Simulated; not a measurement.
# Structure optimisation: carbon, fcc

Method: DFT, RPBE, plane waves (420 eV) with PAW, scalar-relativistic. (PAW data from PBE, frozen cores regenerated.)

k-point mesh 18×18×18, Fermi-Dirac smearing 0.1 eV, no spin polarisation. Cell and atoms relax.

Starting structure:

```
C
1.0
     0.00000    1.49001    1.49001
     1.49001    0.00000    1.49001
     1.49001    1.49001    0.00000
C
1
Direct
  0.00000 0.00000 0.00000
```

**Question.** What cell does the relaxation end in?

**Answer.** Fm-3m with a = 3.105 Å; 7.48 Å³ per atom against 6.62 at the start (13.1 %).

**Question.** How much energy does the relaxation gain?

**Answer.** 54.4 meV per atom.

Path of the relaxation (the plane waves are chosen anew near the end, which can shift the energy a little):

```json
{"step": "0", "E − E(final) (meV/atom)": "54.45", "V (Å³/atom)": "6.616", "P (GPa)": "22.20", "max force (eV/Å)": "0.000"}
{"step": "1", "E − E(final) (meV/atom)": "17.69", "V (Å³/atom)": "6.988", "P (GPa)": "10.80", "max force (eV/Å)": "0.000"}
{"step": "2", "E − E(final) (meV/atom)": "4.37", "V (Å³/atom)": "7.380", "P (GPa)": "1.25", "max force (eV/Å)": "0.000"}
{"step": "3", "E − E(final) (meV/atom)": "4.28", "V (Å³/atom)": "7.434", "P (GPa)": "0.08", "max force (eV/Å)": "0.000"}
{"step": "4", "E − E(final) (meV/atom)": "4.29", "V (Å³/atom)": "7.438", "P (GPa)": "0.00", "max force (eV/Å)": "0.000"}
{"step": "5", "E − E(final) (meV/atom)": "0.12", "V (Å³/atom)": "7.438", "P (GPa)": "0.87", "max force (eV/Å)": "0.000"}
{"step": "6", "E − E(final) (meV/atom)": "0.12", "V (Å³/atom)": "7.480", "P (GPa)": "0.05", "max force (eV/Å)": "0.000"}
{"step": "7", "E − E(final) (meV/atom)": "0.00", "V (Å³/atom)": "7.480", "P (GPa)": "0.06", "max force (eV/Å)": "0.000"}
{"step": "8", "E − E(final) (meV/atom)": "0.01", "V (Å³/atom)": "7.483", "P (GPa)": "0.00", "max force (eV/Å)": "0.000"}
{"step": "9", "E − E(final) (meV/atom)": "0.00", "V (Å³/atom)": "7.483", "P (GPa)": "0.00", "max force (eV/Å)": "0.000"}
```

The RPBE relaxation behind this took 3.2 s (wall time) on 2 threads of Arm Neoverse V2. The host was shared with other jobs. The program was a development build.
